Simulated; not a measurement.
**Ca₂Sb: from a trial structure to a relaxed crystal**

Theory: DFT PBE, scalar-relativistic, plane waves, PAW. Cutoff 420 eV, Γ-centred k mesh, Gaussian smearing, no spin polarisation in the final step.

This is the end of a relaxation of cell and atoms.

```
CELL_PARAMETERS angstrom
5.03683 0.00000 0.00000
-2.51841 4.36202 0.00000
0.00000 0.00000 4.75980
ATOMIC_POSITIONS crystal
Ca 0.33333 0.66667 0.25256
Ca 0.66667 0.33333 0.74744
Sb 0.00000 0.00000 0.00000
```

Formation energies are uncorrected and refer to the elements' standard structures at the same level.

(1) What space group does it have?

(2) What is its formation energy per atom?

(3) Is it a metal?

## Answers

(1) P-3m1 (No. 164). Conventional cell: a = 5.037 Å, c = 4.760 Å. Ca is coordinated by 3 Sb at 3.15 Å and 6 Ca at 3.74–3.77 Å; around Sb lie 6 Ca at 3.15 Å.

(2) -0.59 eV/atom.

(3) Yes, bands cross the Fermi level on the 12×12×10 mesh.

The final run used a 12×12×10 mesh on its 3-atom cell and 0.10 eV smearing. For metals, differences of a few meV/atom aren't resolved. Spin–orbit coupling is left out. The cell came from a trial start, so Ca₂Sb may not exist in this structure.

Cost: 3 runs of about 6 core-minutes in all, on Intel Xeon Platinum 8488C (Sapphire Rapids) (shared hosts).